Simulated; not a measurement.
**What DFT gives for Na11VF12**

```
V Na F
1.0
     0.00000    4.64451    4.64451
     4.64451    0.00000    4.64451
     6.96676    6.96676    0.00000
V Na F
1 11 12
Direct
  0.00000 0.00000 0.00000
  0.00000 0.00000 0.33333
  0.00000 0.00000 0.66667
  0.00000 0.50000 0.00000
  0.00000 0.50000 0.33333
  0.00000 0.50000 0.66667
  0.50000 0.00000 0.00000
  0.50000 0.00000 0.33333
  0.50000 0.00000 0.66667
  0.50000 0.50000 0.00000
  0.50000 0.50000 0.33333
  0.50000 0.50000 0.66667
  0.25000 0.25000 0.16667
  0.25000 0.25000 0.50000
  0.25574 0.25574 0.82951
  0.25574 0.74426 0.17049
  0.25000 0.75000 0.50000
  0.25574 0.74426 0.82951
  0.74426 0.25574 0.17049
  0.75000 0.25000 0.50000
  0.74426 0.25574 0.82951
  0.74426 0.74426 0.17049
  0.75000 0.75000 0.50000
  0.75000 0.75000 0.83333
```

Level: PBE, with U_eff = 4.8 eV on V d (all-electron-ortho-atomic projectors), collinear spin; 420 eV; 4×4×3 (shifted by 0.5, 0.5, 0 steps) mesh; fermi-dirac occupations (width 0.0192 eV); the program, fixed geometry. The cell carries a charge of +1 e on a uniform background.

Magnetic state (reached from a saved solution, and it need not be the lowest): V1 up.

Q: What is the character of the valence top and the conduction bottom?

A: Within 0.7 eV of the edges, the states project mainly on F p (92 %) below the gap and on V d (77 %) above it.

Q: How large are the moments?

A: V1 +2.87 μB of spin moment in Bader basins; net size 3.00 μB a cell.

Q: Where is the largest force?

A: The largest is on F15 (and as large on other atoms): 1.56 eV/Å, components (0.09, 0.09, -1.56). It makes 175° with the line to a nearest neighbour, Na12 at 2.27 Å, pointing away from it.

Q: What do density and ELF say about some of the short contacts?

A: Na–F at 2.27 Å: least valence density 0.14 e/Å³ and ELF 0.02 there, a closed-shell (ionic or weak) contact. V–F at 2.38 Å: least valence density 0.18 e/Å³ and ELF 0.03 there. These are pseudo-fields; inside the PAW spheres they differ from the all-electron ones.

Q: What is the band gap?

A: The gap on the k mesh is 4.86 eV; the mesh may miss the band edges, so the true gap of this level can be smaller.

Q: Give the Bader charges.

A: Bader charges in e: Na +0.88, V +1.60, F -0.86. In the mean V gives up most and F takes most.

Origin: a cell with a point defect, so it need not be a known compound. Caveats: an odd or shifted mesh can miss the band edges, so this level's true gap may be smaller; atoms or cell far from equilibrium; charged cell with a uniform background.

The run behind this (24 atoms in its input) took 87 s of wall time on 4 threads (processor not recorded). The program was a development build.
